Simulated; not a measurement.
Consider a crystal of LiMnH3 in space group P4/mbm (No. 127), with Li on 2c; Mn on 2a; H on 4g and 2b. The cell of LiMnH3 is invented: perovskite family, tilts a0a0c+ (A site Li; B site Mn; X site H).

The calculation used DFT PBE, scalar-relativistic, plane waves, PAW. Cutoff 420 eV, Γ-centred mesh, Gaussian smearing, collinear spin.

The zero of energy is the elements' standard structures at the same level (H₂ as a molecule); no fitted shifts are applied.

Task: Give the relaxed lattice parameters and positions.

Result:

Space group P4/mbm (No. 127). a = 4.699 Å, b = 4.699 Å, c = 3.405 Å, α = 90.00°, β = 90.00°, γ = 90.00°
```tsv
atom	site	symmetry	x	y	z
Li	2c	m.mm	0.0000	0.5000	0.5000
Mn	2a	4/m..	0.5000	0.5000	0.0000
H	4g	m.2m	0.8096	0.3096	0.0000
H	2b	4/m..	0.5000	0.5000	0.5000
```

Li is surrounded by 4 H at 2.12 Å, 4 H at 2.35 Å, 4 H at 2.67 Å and 8 Mn at 2.90 Å; Mn has 6 H at 1.70–1.71 Å and 8 Li at 2.90 Å; H on a site of symmetry m2m is surrounded by 2 Mn at 1.71 Å and 2 Li at 2.12 Å; around H on a site of symmetry 4/m lie 2 Mn at 1.70 Å and 4 Li at 2.35 Å. Another local minimum with the same sites may exist.

Task: And its energy and gap?

Result: The formation energy is −0.08 eV/atom. The gap on the 8×8×12 mesh of the 10-atom cell is 0 eV (a metal). The net moment per atom is 0.56 μB and the moment by site is Mn 2.2 (×2) μB. A negative formation energy is needed for stability but isn't enough: competing phases decide.

The last run used collinear spin and Gaussian smearing of 0.10 eV. With hydrogen, zero-point motion can shift formation energies by some tens of meV/atom. The magnetic state reached may not be the lowest. Symmetry constrained the relaxation, so the result can be a saddle point. Site moments count only spheres around the atoms; the net moment includes the space between them.

Wall-clock times with 10 atoms in the input, where recorded: PBE single point, 31 s; PBE cell relaxation (3 runs), 58 s to 4.7 min each. They ran on one thread of Arm Neoverse N1. Launch command: `dft run input.yaml --threads 1 --pin off --max-ram 2560MiB --backend cpu --events-out ev --progress --plain --runs-dir out`. The times give a sense of scale, and aren't a controlled comparison. The hosts were shared, and the program was a development build.
